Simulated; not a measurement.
Runs of the program on CrCuSe2. The structure is trigonal, space group R-3m (No. 166). The conventional cell has a = 3.745 Å, b = 3.745 Å, c = 20.393 Å, α = 90.00°, β = 90.00°, γ = 120.00°. Around Cu (site symmetry -3m) lie 6 Se at 2.97 Å. Cr (site symmetry -3m) has 6 Se at 2.55 Å as nearest neighbours. Se (site symmetry 3m) is surrounded by 3 Cr at 2.55 Å. The cell comes from a database or a generator and needn't be the stable form of this composition.

```tsv
level	spin	U	fixed moment (μB)	gap on the mesh (eV)	pressure (GPa)	moment (μB)	largest force (eV/Å)
LDA+U	collinear, ferromagnetic start	Cr d U = 7 eV, Cu d U = 7 eV	-	none	(b)	3.06	1.38
PBE	collinear, ferrimagnetic start	-	-	0.18	-4.5	3.00	0.91
LDA+U	collinear, program default start	Cr d U = 3 eV, Cu d U = 3 eV	-	none	-8.1	(a)	0.89
PBE	collinear, ferromagnetic start	-	2.0	-	-6.1	-	0.71
```

Alike in all rows: task single point; potentials or basis all-electron LAPW, scalar-relativistic; cell as given; k mesh 6 × 6 × 6; cutoff (eV) 253; smearing gaussian 0.05 eV; basis error allowed 0.002 eV/atom.

Problem. Fill in the values left out.

Solution. (a) 3.01; (b) -4.1.

Caveats: the k mesh is thin for a metal, which can move the energy by tens of meV per atom (some runs); the magnetic state may not be the lowest (some runs); U is the effective U less J, on atomic orbitals that reach past the spheres (some runs); forces of over 1 eV/Å show positions far from the minimum, so gaps and moduli don't describe the material at rest (some runs); the total moment is fixed, so each spin has its own Fermi level (some runs).

A k mesh can miss the band edges, and the runs leave out spin-orbit coupling on Se.

A gap of «none» marks a metal or a gap under the smearing width.

Wall-clock times with 4 atoms in the input: PBE single point (2 runs), 46 s to 2.7 min each; LDA+U single point (2 runs), 54 s to 8.2 min each. They ran on 4 threads of Intel Xeon at 2.5 GHz (Skylake/Cascade Lake). Launch command: `dft run input.yaml --threads 4 --pin off --max-ram 12288MiB --backend cpu --events-out ev --progress --plain --runs-dir out`. This isn't a like-for-like benchmark. The hosts were shared with other jobs. The program was a development build.
